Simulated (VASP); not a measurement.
# NaF in VASP: further runs

The runs below take NaF through work function, with PBE.

All numbers are computed with VASP 6.6.1; they aren't measurements. Logs are shortened: lines on timing, memory, paths and dates and some standing lists are left out, and cuts for length are marked.

## Step 1: The slab as given

The cell holds a slab with vacuum, 12 atoms: a = 3.319 Å, b = 3.319 Å, c = 25.735 Å, α = 90.00°, β = 90.00°, γ = 90.00°.

The cell was built by a generator and needn't be a form met in nature.

## Step 2: Work function, PBE

Input file INCAR:

```
PREC     = Accurate       # precision mode
ENCUT    = 520            # plane-wave cutoff, eV
EDIFF    = 1E-6           # SCF threshold, eV
ISMEAR   = 0              # smearing method
SIGMA    = 0.03           # smearing width, eV
LREAL    = F              # projectors in reciprocal space
LASPH    = T              # aspherical terms in the spheres
NELM     = 100            # most SCF steps
ALGO     = Normal         # electronic algorithm
ISIF     = 2              # what is computed and relaxed
LWAVE    = F              # write WAVECAR
LCHARG   = T              # write CHGCAR
LDIPOL   = T            
IDIPOL   = 3            
DIPOL    = 0.5 0.5 0.500
GGA      = PE             # functional
LVHAR    = T            
LVACPOTAV= T            
KPAR     = 4
```

Input file KPOINTS:

```
regular mesh
0
Gamma
  8 8 1
```

Input file POSCAR:

```
NaF
1.0
    3.3190602400      0.0000000000      0.0000000000
    0.0000000000      3.3190602400      0.0000000000
    0.0000000000      0.0000000000     25.7346500000
Na F
6 6
Direct
    0.0000000000      0.0000000000      0.2720068100
    0.5000000000      0.5000000000      0.3632040800
    0.0000000000      0.0000000000      0.4544013600
    0.5000000000      0.5000000000      0.5455986400
    0.0000000000      0.0000000000      0.6367959200
    0.5000000000      0.5000000000      0.7279931900
    0.5000000000      0.5000000000      0.2720068100
    0.0000000000      0.0000000000      0.3632040800
    0.5000000000      0.5000000000      0.4544013600
    0.0000000000      0.0000000000      0.5455986400
    0.5000000000      0.5000000000      0.6367959200
    1.0000000000      1.0000000000      0.7279931900
```

Potentials or basis: VASP PAW PBE potentials, release 64 (Na_pv, F).

Started as:

```sh
$ cat potpaw_PBE.64/Na_pv/POTCAR potpaw_PBE.64/F/POTCAR > POTCAR
$ mpirun -np 4 vasp_std > vasp.out
```

OUTCAR:

```text
PREC = Accurate
   ENCUT = 520
   EDIFF = 1E-6
   ISMEAR = 0
   LREAL = F
   LASPH = T
   NELM = 100
   ISIF = 2
   GGA = PE

 ion  position               nearest neighbor table
   1  0.000  0.000  0.272-   8 2.35   7 2.35   7 2.35   7 2.35   7 2.35
   2  0.500  0.500  0.363-   7 2.35   8 2.35   8 2.35   8 2.35   8 2.35   9 2.35
   3  0.000  0.000  0.454-   9 2.35   9 2.35   9 2.35   9 2.35   8 2.35  10 2.35
   4  0.500  0.500  0.546-  10 2.35  10 2.35  10 2.35  10 2.35  11 2.35   9 2.35
   5  0.000  0.000  0.637-  12 2.35  11 2.35  11 2.35  11 2.35  11 2.35  10 2.35
   6  0.500  0.500  0.728-  11 2.35  12 2.35  12 2.35  12 2.35  12 2.35
   7  0.500  0.500  0.272-   2 2.35   1 2.35   1 2.35   1 2.35   1 2.35
   8  0.000  0.000  0.363-   1 2.35   2 2.35   2 2.35   2 2.35   2 2.35   3 2.35
   9  0.500  0.500  0.454-   3 2.35   3 2.35   3 2.35   3 2.35   2 2.35   4 2.35
  10  0.000  0.000  0.546-   4 2.35   4 2.35   4 2.35   4 2.35   5 2.35   3 2.35
  11  0.500  0.500  0.637-   6 2.35   5 2.35   5 2.35   5 2.35   5 2.35   4 2.35
  12  0.000  0.000  0.728-   5 2.35   6 2.35   6 2.35   6 2.35   6 2.35

  LATTYP: Found a simple tetragonal cell.
 ALAT       =     3.3190602400
 C/A-ratio  =     7.7535953370

  Lattice vectors:

 A1 = (   3.3190602400,   0.0000000000,   0.0000000000)
 A2 = (   0.0000000000,   3.3190602400,   0.0000000000)
 A3 = (   0.0000000000,   0.0000000000,  25.7346500000)

Analysis of symmetry for initial positions (statically):
=====================================================================
 Subroutine PRICEL returns:
 Original cell was already a primitive cell.

 Routine SETGRP: Setting up the symmetry group for a
 simple tetragonal supercell.

 Subroutine GETGRP returns: Found 16 space group operations
 (whereof  8 operations were pure point group operations)
 out of a pool of 16 trial point group operations.

The static configuration has the point symmetry C_4v.
 The point group associated with its full space group is D_4h.

Analysis of symmetry for dynamics (positions and initial velocities):
=====================================================================
 Subroutine PRICEL returns:
 Original cell was already a primitive cell.

 Routine SETGRP: Setting up the symmetry group for a
 simple tetragonal supercell.

 Subroutine GETGRP returns: Found 16 space group operations
 (whereof  8 operations were pure point group operations)
 out of a pool of 16 trial point group operations.

The dynamic configuration has the point symmetry C_4v.
 The point group associated with its full space group is D_4h.
[... 127 lines left out ...]
   IMIX   =      4    mixing-type and parameters
     AMIX     =   0.40;   BMIX     =  1.00
     AMIX_MAG =   1.60;   BMIX_MAG =  1.00
  volume/ion in A,a.u.               =      23.62       159.43
  Fermi-wavevector in a.u.,A,eV,Ry     =   1.091403  2.062452 16.206718  1.191160
  Thomas-Fermi vector in A             =   2.227647
   LORBIT       =      0    0 simple, 1 ext, 2 COOP (PROOUT), +10 PAW based schemes
   GGA     = PE    functional components
   LHFCALC =     F    Hartree Fock is set to
   AEXX    =    0.0000 exact exchange contribution
   IVDW    =     0    specifies the selected vdW correction
   LEPSILON=     F    determine dielectric tensor
   LRPA    =     F    only Hartree local field effects (RPA)
 non-spin polarized calculation
 Gauss-broadening in eV      SIGMA  =   0.03
  energy-cutoff  :      520.00
  volume of cell :      283.50
 maximum number of plane-waves:      7704
 NGX is ok and might be reduce to    28
   NGX = 13   NGY = 13   NGZ = 95

 dipolmoment           0.000000      0.000000     -0.000000 electrons x Angstroem

 number of electron      84.0000078 magnetization

 dipolmoment           0.000000      0.000000      0.000000 electrons x Angstroem

 Free energy of the ion-electron system (eV)
  ---------------------------------------------------
  ext. energy  EPLUGINS =         0.00000000
  ---------------------------------------------------
  free energy    TOTEN  =       -51.04060081 eV

  energy without entropy =      -51.04060081  energy(sigma->0) =      -51.04060081

 E-fermi :  -4.0753     XC(G=0):  -5.3126

 val. band max:       -4.2206147326   @ k =   0.0000   0.0000   0.0000
 cond. band min:       1.3522420258   @ k =   0.0000   0.0000   0.0000
 fundamental gap:      5.5728567584
 Fermi energy:        -4.0752536595

 k-point     1 :       0.0000    0.0000    0.0000
  band No.  band energies     occupation
      1     -23.8699      2.00000
      2     -23.8695      2.00000
      3     -23.6797      2.00000
      4     -23.6797      2.00000
      5     -23.6797      2.00000
      6     -23.6797      2.00000
[... 784 lines left out ...]
     49       8.6234      0.00000
     50       8.6618      0.00000

------------------------ aborting loop because EDIFF is reached ----------------------------------------

  FORCE on cell =-STRESS in cart. coord.  units (eV):
  Direction    XX          YY          ZZ          XY          YZ          ZX
  --------------------------------------------------------------------------------------
  -------------------------------------------------------------------------------------
  Total       -1.0866657     -1.0866657     -0.0504785      0.0000000      0.0000000      0.0000000
  in kB       -6.1412676     -6.1412676     -0.2852784      0.0000000      0.0000000      0.0000000
  external PRESSURE =      -4.1892712 kB  Pullay stress =       0.0000000 kB

 VOLUME and BASIS-vectors are now :
 -----------------------------------------------------------------------------
  energy-cutoff  :      520.00
  volume of cell :      283.50
      direct lattice vectors                 reciprocal lattice vectors
     3.319060240  0.000000000  0.000000000     0.301290103  0.000000000  0.000000000
     0.000000000  3.319060240  0.000000000     0.000000000  0.301290103  0.000000000
     0.000000000  0.000000000 25.734650000     0.000000000  0.000000000  0.038858115

 POSITION                                       TOTAL-FORCE (eV/Angst)
 -----------------------------------------------------------------------------------
      0.00000      0.00000      7.00000         0.000000      0.000000      0.081502
      1.65953      1.65953      9.34693         0.000000     -0.000000     -0.004946
      0.00000      0.00000     11.69386         0.000000     -0.000000      0.000454
      1.65953      1.65953     14.04079        -0.000000     -0.000000     -0.000454
      0.00000      0.00000     16.38772         0.000000      0.000000      0.004946
      1.65953      1.65953     18.73465         0.000000     -0.000000     -0.081502
      1.65953      1.65953      7.00000        -0.000000      0.000000     -0.086955
      0.00000      0.00000      9.34693         0.000000      0.000000     -0.012366
      1.65953      1.65953     11.69386         0.000000     -0.000000      0.000643
      0.00000      0.00000     14.04079         0.000000      0.000000     -0.000643
      1.65953      1.65953     16.38772         0.000000     -0.000000      0.012366
      0.00000      0.00000     18.73465         0.000000     -0.000000      0.086955
 -----------------------------------------------------------------------------------
    total drift:                                0.000000      0.000000      0.000000

  FREE ENERGIE OF THE ION-ELECTRON SYSTEM (eV)
  ---------------------------------------------------
  free  energy   TOTEN  =       -51.0406008088 eV

  energy  without entropy=      -51.0406008088  energy(sigma->0) =      -51.04060081

 vacuum level on the upper side and lower side of the slab         2.427         2.427
```

OSZICAR:

```text
N       E                     dE             d eps       ncg     rms          rms(c)
DAV:   1     0.106853840653E+04    0.10685E+04   -0.44383E+04  1580   0.177E+03
DAV:   2     0.886016882156E+02   -0.97994E+03   -0.95034E+03  1812   0.495E+02
DAV:   3    -0.513566398929E+02   -0.13996E+03   -0.13906E+03  1674   0.208E+02
[... 17 lines left out ...]
DAV:  21    -0.510405749748E+02   -0.40486E-04   -0.15869E-05  1674   0.338E-02    0.199E-03
DAV:  22    -0.510405876783E+02   -0.12703E-04   -0.39208E-06  1480   0.187E-02    0.228E-03
DAV:  23    -0.510405974548E+02   -0.97765E-05   -0.79641E-07  1038   0.844E-03    0.186E-03
DAV:  24    -0.510406004303E+02   -0.29754E-05   -0.91814E-07  1006   0.832E-03    0.687E-04
DAV:  25    -0.510406008088E+02   -0.37855E-06   -0.25750E-07  1010   0.446E-03
   1 F= -.51040601E+02 E0= -.51040601E+02  d E =-.339513E-13
```

Run time: 2.6 min. Hardware: 4 MPI ranks of Intel Xeon Platinum 8488C (Sapphire Rapids), shared host; peak memory 0.47 GiB.

Results:

```yaml
Free_energy: -51.0406 eV
Largest_force: 0.087 eV/Å
Band_gap_on_the_k_mesh: 5.57 eV, direct
Ionisation_potential_of_the_upper_face: 6.65 eV
```

Forces on the atoms (eV/Å):
```
Na   0.000  0.000  0.082
Na   0.000  0.000 -0.005
Na   0.000  0.000  0.000
Na   0.000  0.000  0.000
Na   0.000  0.000  0.005
Na   0.000  0.000 -0.082
F    0.000  0.000 -0.087
F    0.000  0.000 -0.012
F    0.000  0.000  0.001
F    0.000  0.000 -0.001
F    0.000  0.000  0.012
F    0.000  0.000  0.087
```

A hybrid or GW would open this gap; PBE tends to underestimate it.

## Step 3: Work function, PBE

Input file INCAR:

```
  PREC = Accurate
  ENCUT = 520
  EDIFF = 1E-7
  ISMEAR = 0
  SIGMA = 0.03
  LREAL = False
  LASPH = True
  NELM = 80
  ALGO = Normal
  ISIF = 2
  LWAVE = False
  LCHARG = True
  LDIPOL = True
  IDIPOL = 3
  DIPOL = 0.5 0.5 0.500
  GGA = PE
  LVHAR = True
  LVACPOTAV = True
  KPAR = 4
```

Input file KPOINTS:

```
Automatic mesh
0
Gamma
  8 8 1
```

POSCAR is that of step 2.

Potentials or basis: VASP PAW PBE potentials, release 64 (Na_pv, F).

Started as:

```sh
$ cat potpaw_PBE.64/Na_pv/POTCAR potpaw_PBE.64/F/POTCAR > POTCAR
$ mpirun -np 4 vasp_std > vasp.out
```

OUTCAR:

```text
PREC = Accurate
   ENCUT = 520
   EDIFF = 1E-7
   ISMEAR = 0
   LREAL = False
   LASPH = True
   NELM = 80
   ISIF = 2
   GGA = PE

 ion  position               nearest neighbor table
   1  0.000  0.000  0.272-   8 2.35   7 2.35   7 2.35   7 2.35   7 2.35
   2  0.500  0.500  0.363-   7 2.35   8 2.35   8 2.35   8 2.35   8 2.35   9 2.35
   3  0.000  0.000  0.454-   9 2.35   9 2.35   9 2.35   9 2.35   8 2.35  10 2.35
   4  0.500  0.500  0.546-  10 2.35  10 2.35  10 2.35  10 2.35  11 2.35   9 2.35
   5  0.000  0.000  0.637-  12 2.35  11 2.35  11 2.35  11 2.35  11 2.35  10 2.35
   6  0.500  0.500  0.728-  11 2.35  12 2.35  12 2.35  12 2.35  12 2.35
   7  0.500  0.500  0.272-   2 2.35   1 2.35   1 2.35   1 2.35   1 2.35
[... 1025 lines left out ...]
     3.319060240  0.000000000  0.000000000     0.301290103  0.000000000  0.000000000
     0.000000000  3.319060240  0.000000000     0.000000000  0.301290103  0.000000000
     0.000000000  0.000000000 25.734650000     0.000000000  0.000000000  0.038858115

 POSITION                                       TOTAL-FORCE (eV/Angst)
 -----------------------------------------------------------------------------------
      0.00000      0.00000      7.00000         0.000000      0.000000      0.081508
      1.65953      1.65953      9.34693        -0.000000      0.000000     -0.004944
      0.00000      0.00000     11.69386         0.000000      0.000000      0.000460
      1.65953      1.65953     14.04079         0.000000     -0.000000     -0.000460
      0.00000      0.00000     16.38772         0.000000     -0.000000      0.004944
      1.65953      1.65953     18.73465         0.000000     -0.000000     -0.081508
      1.65953      1.65953      7.00000        -0.000000      0.000000     -0.086952
      0.00000      0.00000      9.34693         0.000000     -0.000000     -0.012370
      1.65953      1.65953     11.69386         0.000000     -0.000000      0.000595
      0.00000      0.00000     14.04079         0.000000      0.000000     -0.000595
      1.65953      1.65953     16.38772        -0.000000      0.000000      0.012370
      0.00000      0.00000     18.73465         0.000000     -0.000000      0.086952
 -----------------------------------------------------------------------------------
    total drift:                                0.000000      0.000000      0.000000

  FREE ENERGIE OF THE ION-ELECTRON SYSTEM (eV)
  ---------------------------------------------------
  free  energy   TOTEN  =       -51.0406008297 eV

  energy  without entropy=      -51.0406008297  energy(sigma->0) =      -51.04060083

 vacuum level on the upper side and lower side of the slab         2.427         2.427
```

OSZICAR:

```text
N       E                     dE             d eps       ncg     rms          rms(c)
DAV:   1     0.106853840653E+04    0.10685E+04   -0.44383E+04  1580   0.177E+03
DAV:   2     0.886016882156E+02   -0.97994E+03   -0.95034E+03  1812   0.495E+02
DAV:   3    -0.513566398929E+02   -0.13996E+03   -0.13906E+03  1674   0.208E+02
[... 18 lines left out ...]
DAV:  22    -0.510405890516E+02   -0.13234E-04   -0.47114E-06  1872   0.197E-02    0.291E-03
DAV:  23    -0.510405976264E+02   -0.85748E-05   -0.85413E-07  1560   0.866E-03    0.218E-03
DAV:  24    -0.510406000879E+02   -0.24615E-05   -0.95010E-07  1258   0.772E-03    0.622E-04
DAV:  25    -0.510406008295E+02   -0.74162E-06   -0.16508E-07  1066   0.351E-03    0.326E-04
DAV:  26    -0.510406008297E+02   -0.17826E-09   -0.43520E-08  1056   0.219E-03
   1 F= -.51040601E+02 E0= -.51040601E+02  d E =-.349360E-13
```

stdout:

```text
POSCAR found type information on POSCAR NaF
 POSCAR found :  2 types and      12 ions
 scaLAPACK will be used
 LDA part: xc-table for (Slater+PW92), standard interpolation
 POSCAR, INCAR and KPOINTS ok, starting setup
 FFT: planning ... GRIDC
 FFT: planning ... GRID_SOFT
 FFT: planning ... GRID
 WAVECAR not read
 entering main loop
 -----------------------------------------------------------------------------
|                                                                             |
|           W    W    AA    RRRRR   N    N  II  N    N   GGGG   !!!           |
|           W    W   A  A   R    R  NN   N  II  NN   N  G    G  !!!           |
|           W    W  A    A  R    R  N N  N  II  N N  N  G       !!!           |
|           W WW W  AAAAAA  RRRRR   N  N N  II  N  N N  G  GGG   !            |
|           WW  WW  A    A  R   R   N   NN  II  N   NN  G    G                |
|           W    W  A    A  R    R  N    N  II  N    N   GGGG   !!!           |
|                                                                             |
|     Did not find any points to average over, which means that no vacuum     |
|     field-free region was found. Please increase the size of  your cell     |
|     in the dimension of the dipole correction to obtain accurate            |
|     workfunction values.                                                    |
|                                                                             |
 -----------------------------------------------------------------------------
```

Run time: 1.7 min. Hardware: 4 MPI ranks of Intel Xeon Platinum 8488C (Sapphire Rapids), shared host; peak memory 0.47 GiB.

What came out:

| Quantity | Value |
| --- | --- |
| Free energy | -51.0406 eV |
| Largest force | 0.087 eV/Å |
| Band gap on the k mesh | 5.57 eV, direct |
| Ionisation potential of the upper face | 6.65 eV |

Forces in eV/Å, atoms in the order of the input:
```
Na   0.000  0.000  0.082
Na   0.000  0.000 -0.005
Na   0.000  0.000  0.000
Na   0.000  0.000  0.000
Na   0.000  0.000  0.005
Na   0.000  0.000 -0.082
F    0.000  0.000 -0.087
F    0.000  0.000 -0.012
F    0.000  0.000  0.001
F    0.000  0.000 -0.001
F    0.000  0.000  0.012
F    0.000  0.000  0.087
```

A hybrid or GW would open this gap; PBE tends to underestimate it.
